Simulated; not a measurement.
Cu Kα1 powder pattern (kinematic, no thermal factors).
```json
{"2θ (°)": "15.90", "relative intensity": "54"}
{"2θ (°)": "17.70", "relative intensity": "8"}
{"2θ (°)": "23.88", "relative intensity": "8"}
{"2θ (°)": "25.13", "relative intensity": "100"}
{"2θ (°)": "29.88", "relative intensity": "12"}
{"2θ (°)": "32.12", "relative intensity": "46"}
{"2θ (°)": "35.84", "relative intensity": "69"}
{"2θ (°)": "36.91", "relative intensity": "3"}
{"2θ (°)": "39.43", "relative intensity": "24"}
{"2θ (°)": "40.24", "relative intensity": "2"}
{"2θ (°)": "41.21", "relative intensity": "57"}
{"2θ (°)": "43.53", "relative intensity": "4"}
{"2θ (°)": "48.88", "relative intensity": "57"}
{"2θ (°)": "49.03", "relative intensity": "3"}
{"2θ (°)": "51.59", "relative intensity": "24"}
{"2θ (°)": "52.39", "relative intensity": "2"}
{"2θ (°)": "52.53", "relative intensity": "1"}
{"2θ (°)": "54.34", "relative intensity": "10"}
{"2θ (°)": "55.88", "relative intensity": "3"}
{"2θ (°)": "58.22", "relative intensity": "21"}
{"2θ (°)": "60.77", "relative intensity": "4"}
{"2θ (°)": "62.08", "relative intensity": "28"}
{"2θ (°)": "62.20", "relative intensity": "7"}
{"2θ (°)": "65.23", "relative intensity": "1"}
{"2θ (°)": "67.18", "relative intensity": "5"}
{"2θ (°)": "68.06", "relative intensity": "26"}
{"2θ (°)": "72.95", "relative intensity": "11"}
{"2θ (°)": "73.92", "relative intensity": "4"}
{"2θ (°)": "75.96", "relative intensity": "8"}
{"2θ (°)": "78.21", "relative intensity": "3"}
{"2θ (°)": "78.55", "relative intensity": "14"}
{"2θ (°)": "79.50", "relative intensity": "2"}
{"2θ (°)": "81.49", "relative intensity": "4"}
{"2θ (°)": "84.86", "relative intensity": "12"}
{"2θ (°)": "86.95", "relative intensity": "11"}
{"2θ (°)": "89.14", "relative intensity": "5"}
{"2θ (°)": "89.47", "relative intensity": "11"}
```

The pattern is computed from a structure relaxed with the program, DFT PBE, scalar-relativistic, plane waves, PAW. No spin polarisation. Its elements are Hf, S, Sn.

Give the structure.

Hf2SnS3.
Space group P4/mmm (No. 123). a = 5.007 Å, b = 5.007 Å, c = 5.569 Å, α = 90.00°, β = 90.00°, γ = 90.00°
```
atom  site  symmetry       x       y       z
  Hf    1c     4/mmm  0.5000  0.5000  0.0000
  Hf    1a     4/mmm  0.0000  0.0000  0.0000
  Sn    1d     4/mmm  0.5000  0.5000  0.5000
   S    2f      mmm. 0.0000  0.5000  0.0000
   S    1b     4/mmm  0.0000  0.0000  0.5000
```

A pattern alone doesn't exclude other cells with like lines; this is the one computed.

Another cell of Hf2SnS3 relaxed alike, in P6/mmm, lies 82 meV/atom lower, so this cell isn't the stable form at this level.

The structure comes from a generated guess; another structure or a mixture of phases may lie lower.

Wall-clock times with 6 atoms in the input, where recorded: PBE cell relaxation (2 runs), 79 s to 2.9 min each; PBE single point, 2.9 min. They ran on one thread of Arm Neoverse V1. Launch command: `dft run input.yaml --threads 1 --pin off --max-ram 2560MiB --backend cpu --events-out ev --progress --plain --runs-dir out`. Each time covers all that its run computed. The hosts were shared, so the times are rough. The program was a development build.
